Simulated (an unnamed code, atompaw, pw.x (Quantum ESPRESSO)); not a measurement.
# Equation-of-state test of one PAW (atompaw) potential (samarium (Sm))

* Element: samarium
* Generator: atompaw 4.2.0.5
* Type: PAW
* Functional: PBE
* Relativity: scalar-relativistic
* Frozen core: [Kr] 4d10
* Valence charge: 16
* Reference configuration: 4f6 5s2 5p6 5d0 6s2 6p0
* Partial waves: 5s (bound): rc 2.65 bohr; 6s (bound): rc 2.05 bohr; 5p (bound): rc 2.80 bohr; 6p (bound, empty): rc 3.00 bohr; 5d (bound, empty): rc 3.00 bohr; 5d channel at 3.5 Ry: rc 3.00 bohr; 4f (bound): rc 1.60 bohr; 4f channel at 0.7 Ry: rc 1.60 bohr
* Local potential: bessel scheme, radius 2.75 bohr
* Core correction: smooth core density matched at 2.75 bohr
* Augmentation charge: besselshape compensation charge, radius 2.45 bohr; PAW radius 3.00 bohr; waves and projectors: custom polynom vanderbiltortho

Atomic tests: cutoffs needed: 70 Ry and 110 Ry (the cutoffs (Ry, on a coarse ladder) from which the occupation-weighted sum of valence levels, in a spherical-Bessel basis at the reference potential, stays within 10 and 1 mRy of its value at 400 Ry); ghost test: no extra level below or beside the all-electron valence levels (s, p, d, f tested) (spherical-Bessel basis up to 400 Ry, 20 bohr box); lowest eigenvalue of the overlap operator: 0.47 (s channel).

Crystal test: bcc Sm in pw.x 7.5, no spin, 12³ k-points, Fermi–Dirac smearing 0.01 Ry, cutoffs 135/900 Ry. The reference is all-electron LAPW (unnamed code) with the same functional, mesh and smearing; V0 and B0 come from Birch–Murnaghan fits to the pressures at five volumes. Errors are pseudo minus all-electron; Δ is the rms difference of the E(V) curves that follow from these fits, minima aligned, over ±6 % about the mean V0. Mesh and smearing are coarse, so the numbers serve the comparison and aren't converged zero-temperature values; the lattice is a test structure that the element need not adopt. Spin polarisation and strong correlation are left out, which matters for this element.

| V (Å³/atom) | P all-electron (GPa) | P pseudo (GPa) |
| --- | --- | --- |
| 27.665 | 0.75 | 2.39 |
| 28.393 | 0.36 | 1.87 |
| 29.121 | -0.01 | 1.44 |
| 29.849 | -0.36 | 0.99 |
| 30.577 | -0.70 | 0.56 |

All-electron: a0 = 3.875 Å (V0 = 29.10 Å³/atom), B0 = 14.5 GPa.

Pseudopotential: mean pressure error (GPa): +1.44. The pressure does not cross zero within the volumes sampled, so no fit is given. This is a poor potential for the solid.

Task: At the middle volume, how do free energy and pressure move when the wave cutoff is lowered (ecutrho held at 900 Ry)?

Result:

| cutoff (Ry) | shift of F (meV/atom) | shift of P (GPa) |
| --- | --- | --- |
| 61 | +240.6 | -3.39 |
| 81 | +27.2 | -0.70 |
| 108 | +11.4 | -0.37 |

The 8 pw.x runs together took about 29 min on one core of a shared server CPU.
